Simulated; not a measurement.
Level of theory: DFT PBE, scalar-relativistic, plane waves, PAW. Settings: cutoff 420 eV, Γ-centred meshes spaced at most about 0.3 Å⁻¹ (2π included), Gaussian smearing. No spin polarisation in the final relaxations.

Temperature and zero-point effects are left out. All come from trial cells, and lower structures may exist.

Question: Which of these relaxed structures of Y₂AlN₃ is the lowest in energy?
A.

```xyz
12
Lattice="3.6357 0.0000 0.0000 -1.8178 3.1486 0.0000 0.0000 0.0000 16.5363" Properties=species:S:1:pos:R:3 pbc="T T T"
Y     0.0000    2.0991    5.5759
Y     0.0000    2.0991   10.7935
Y     1.8178    1.0495    2.5254
Y     1.8178    1.0495   13.8441
Al    0.0000    2.0991    0.0589
Al    1.8178    1.0495    8.3270
N     0.0000    2.0991    1.9127
N     0.0000    2.0991    7.9024
N     0.0000    2.0991   13.1129
N     1.8178    1.0495    4.8448
N     1.8178    1.0495   10.1808
N     1.8178    1.0495   16.1705
```

B.

```xyz
6
Lattice="3.3148 0.0000 0.0000 -1.6574 2.8707 0.0000 0.0000 0.0000 7.9774" Properties=species:S:1:pos:R:3 pbc="T T T"
Y     0.0000    1.9138    5.4394
Y     1.6574    0.9569    2.5380
Al    0.0000    0.0000    0.0000
N     1.6574    0.9569    6.8599
N     0.0000    0.0000    3.9887
N     0.0000    1.9138    1.1175
```

C.

```xyz
6
Lattice="-1.6947 1.6947 6.8831 1.6947 -1.6947 6.8831 1.6947 1.6947 -6.8831" Properties=species:S:1:pos:R:3 pbc="T T T"
Y     0.0000    0.0000   11.5881
Y     0.0000    0.0000    2.1781
Al    0.0000    0.0000    6.8831
N     0.0000    0.0000    0.0000
N     0.0000    0.0000    8.9620
N     0.0000    0.0000    4.8042
```

Answer: B. It has Y and Al ordered on rock salt sites, space group P-3m1 (No. 164); the next, A, with Y and Al ordered on wurtzite sites, space group P6_3mc (No. 186), lies 61 meV/atom higher. Counting N atoms around Al and Y (those within 1.25 times the shortest such distance or 1.15 times the sum of covalent radii; a plus sign parts nearer from farther groups; a slash parts the counts of unlike sites), the lowest has Y 6, Al 6 and the next has Y 4/4+1, Al 1+3.

With atoms moved at random, P-3m1 came back. Other cells relaxed within their symmetry can be saddle points. Some candidate types were left out of the draw beforehand, so a known form may be missing.

Run times: 3 of the runs behind this (PBE cell relaxation; inputs of 6 to 12 atoms) took 19 s to 1.7 min of wall time each, on one thread of Intel Xeon 6975P-C (Granite Rapids). Launch command: `dft run input.yaml --threads 1 --pin off --max-ram 2560MiB --backend cpu --events-out ev --progress --plain --runs-dir out`. The hosts were shared, so the times are rough. The program was a development build.
